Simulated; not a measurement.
Method: PBE, no spin polarisation; PAW, plane waves to 420 eV, 6×6×6 Γ-centred mesh, fermi-dirac occupations (width 0.0473 eV), atoms fixed.

Computed maps in the lattice plane spanned by a (left to right, 4.00 Å, 12 points from zero) and b (bottom to top, 4.00 Å, 12 points from zero), 90° apart, at height 0.500 along c. The fields are smooth PAW ones with compensation charges, not the true ones near nuclei.

Valence density. Digits on a logarithmic scale: 0 up to 0.03 e/Å³, each further digit a factor of 1.6, 9 from 1.3 e/Å³ up:
```
569996555555
699999655555
699999655555
699999655555
569996555555
556665556665
555555569996
655555699999
655555699999
655555699999
555555569996
556665556665
```

Question: The cell is YbSi2Ni2. Which atoms lie within 0.2 Å of this plane, and where (fractions of a and b)?

Answer: Ni at (0.75, 0.25), Ni at (0.25, 0.75). The whole cell:
```
Yb Ni Si
1.0
     0.00000    4.00323    0.00000
     4.00323    0.00000    0.00000
     2.00161    2.00161   -4.67711
Yb Ni Si
1 2 2
Direct
  0.00000 0.00000 0.00000
  0.75000 0.25000 0.50000
  0.25000 0.75000 0.50000
  0.37500 0.37500 0.25000
  0.62500 0.62500 0.75000
```

Origin: a known structure type with other elements, at an estimated volume, so it need not be a known compound. Caveats: no spin polarisation, so a magnetic state may lie lower; f levels without a U or exact exchange are poorly placed.

Time and hardware: the run behind this (5 atoms in its input) took 45 s of wall time on one thread (processor not recorded). The program was a development build.
